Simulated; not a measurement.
Input

```yaml
crystal:
  lattice:
    - [0.0, 2.2623124468, 2.2623124468]
    - [2.2623124468, 0.0, 2.2623124468]
    - [2.2623124468, 2.2623124468, 0.0]
  atoms:
    - { symbol: Mg, position: [0.0, 0.0, 0.0] }
hamiltonian:
  xc: pbe
  pseudopotentials:
    kind: paw_fr
    paw:
      Mg: "pseudopotentials/Mg.paw"
basis:
  ecutwfc: 420
  fft_grid_basis: typed
kpoints:
  mp_grid: { grid: [12, 12, 12], shift: [0, 0, 0] }
magnetization:
  noncollinear: true
  spin_orbit: true
scf:
  occupations: { method: fermi_dirac, width: 0.1 }
```

and its output:

```
Engine: dft, x86_64-unknown-linux-gnu
Pseudopotentials: kind: paw_fr
Pseudopotential: Mg, paw_fr, valence charge 10, recommended cutoff 420 eV (normal) 
Functional definition: PBE
  parameter kappa = 0.804
  parameter beta = 0.06672455060314922
  exchange = pbe_x(kappa = kappa, mu = beta*pi^2/3)
  correlation = pbe_c(beta = beta)
non-collinear run that drives no moment, with spin-orbit: no starting moment large enough to seed its density (crystal.atoms[].spin), no starting occupations that ask for one, no magnetisation constraint and no magnetic field, so the semilocal B_xc is pinned to zero
Crystal: 1 atoms, lattice volume = 23.157 Å³
Basis set: ecut = 420 eV, 459 PW (Γ)
Bands: 18, of which v1, the nominal top of the filled ones, is band 10 counted from 1 (9 counted from 0)
Symmetry: 48 space group operations + 48 with time reversal
Magnetic group: BNS 225.117 (UNI 1619), of the structure as read, at distance tolerance 2.9e-5 Å
k-points: 72 of 1728
Projection manifold: j_resolved (fully-relativistic pseudo-atomic orbitals)
Non-local potential: Mg, projectors of the file, l = 0: 3, l = 1: 4, l = 2: 2
PAW form: soft (Blöchl's): semilocal exchange-correlation on the pseudo side does not see the compensation charge
PAW one-centre angular grid: Mg, 110 points (default); XC on 96 Gauss nodes
Initial density: superposition of atomic densities (chi_scale 0.1, normalization cell)
Initial wavefunctions: pseudopotential atomic-orbital guess
Functional: x = pbe(κ = 0.804, μ = 0.2195149727645171), c = pbe(β = 0.06672455060314922)
SCF iter   1: F=—  HF=-1923.841426 eV  |F-HF|=—  |Δ(HF+E_count)|=         —  Δρ=1.26e-2  dr2=5.05e-2  dr2_m=0.00e0 (ungated)  ethr=3.10e-3  |M|=0.00e0 ∫|m|=0.00e0 μB  |m|>n=0.0e0 m-floor=0.0e0 τ_xc=0.0e0  β_m=0.30  ⟨swp⟩=5.3  Hψ=3234  notcnv=0  defer=24
SCF iter   2: F=—  HF=-1923.837824 eV  |F-HF|=—  |Δ(HF+E_count)|=   3.60e-3  Δρ=8.71e-3  dr2=2.37e-2  dr2_m=0.00e0 (ungated)  ethr=5.05e-4  |M|=0.00e0 ∫|m|=0.00e0 μB  |m|>n=0.0e0 m-floor=0.0e0 τ_xc=0.0e0  β_m=0.63  ⟨swp⟩=1.5  Hψ=997  notcnv=0  defer=94
SCF iter   3: F=—  HF=-1923.834822 eV  |F-HF|=—  |Δ(HF+E_count)|=   3.00e-3  Δρ=3.79e-4  dr2=2.00e-5  dr2_m=0.00e0 (ungated)  ethr=2.37e-4  |M|=0.00e0 ∫|m|=0.00e0 μB  |m|>n=0.0e0 m-floor=0.0e0 τ_xc=0.0e0  β_m=0.67  ⟨swp⟩=2.0  Hψ=757  notcnv=0  defer=94
SCF iter   4: F=—  HF=-1923.834835 eV  |F-HF|=—  |Δ(HF+E_count)|=   1.30e-5  Δρ=9.28e-5  dr2=1.39e-6  dr2_m=0.00e0 (ungated)  ethr=2.00e-7  |M|=0.00e0 ∫|m|=0.00e0 μB  |m|>n=0.0e0 m-floor=0.0e0 τ_xc=0.0e0  β_m=0.81  ⟨swp⟩=2.0  Hψ=933  notcnv=0  defer=94
SCF iter   5: F=-1923.834837 eV  HF=-1923.834837 eV  |F-HF|=1.89e-8  |Δ(HF+E_count)|=   1.30e-6  Δρ=1.76e-5  dr2=5.65e-8  dr2_m=0.00e0 (ungated)  ethr=1.00e-9  |M|=0.00e0 ∫|m|=0.00e0 μB  |m|>n=0.0e0 m-floor=0.0e0 τ_xc=0.0e0  ⟨swp⟩=2.9  Hψ=1355  notcnv=0
SCF 1 converged in 5 iterations: F = -1923.834837 eV  dr2 = 5.65e-8
SCF converged after 5 iterations
Magnetization: |M| = 0.0000 μB,  M = (+0.0000, +0.0000, +0.0000) μB
Absolute magnetization: 0.0000 μB (∫|m|)
  site 0: m = (+0.0000, +0.0000, +0.0000) μB, |m| = 0.0000 μB  (R = 1.32 Å)
Free energy (F): -1923.834837 eV
Harris-Foulkes:  -1923.834837 eV  (|F-HF|=1.89e-8)
Internal energy: -1923.818005 eV  (E = F + TS)
E sigma→0 (E₀):  -1923.826421 eV
Entropy (-TS):   -0.016831 eV (-16.831 meV/atom)
Fermi energy:    5.526753 eV
--- Per-component energies (eV) ---
  E_band       = -358.207620
  E_kinetic    = 74.789945
  E_local      = -1623.827861  (includes V_loc(G=0)·N_el)
  E_nonlocal   = 95.697747
  E_hartree    = 580.035502
  E_xc         = -28.374113
  E_vxc        = -36.601875  (∫ρ·V_xc dr)
  E_paw        = -292.571688  (= ΣΔE_a)
  E_vpaw       = -28.328935  (= ΣTr[D̂ρ^β])
  E_aug_tail   = -0.000004  (compensation charges beyond the density's cutoff)
  E_ewald      = -729.567533
  E_smearing   = -0.016831  (= −TS)
  E_closure    = 0.000000  (closes the sum)
  Σ components = -1923.834837   (vs F -1923.834837, Δ=0.00e0)
```

Launched by

```sh
dft run input.yaml --threads 1 --pin off --max-ram 3584MiB --backend cpu --events-out ev --progress --plain --runs-dir out
```

On 1 thread of Intel(R) Xeon(R) Platinum 8259CL CPU @ 2.50GHz (Skylake/Cascade Lake) (shared host) this took about 4 s of wall time and 3.7 s of CPU time.
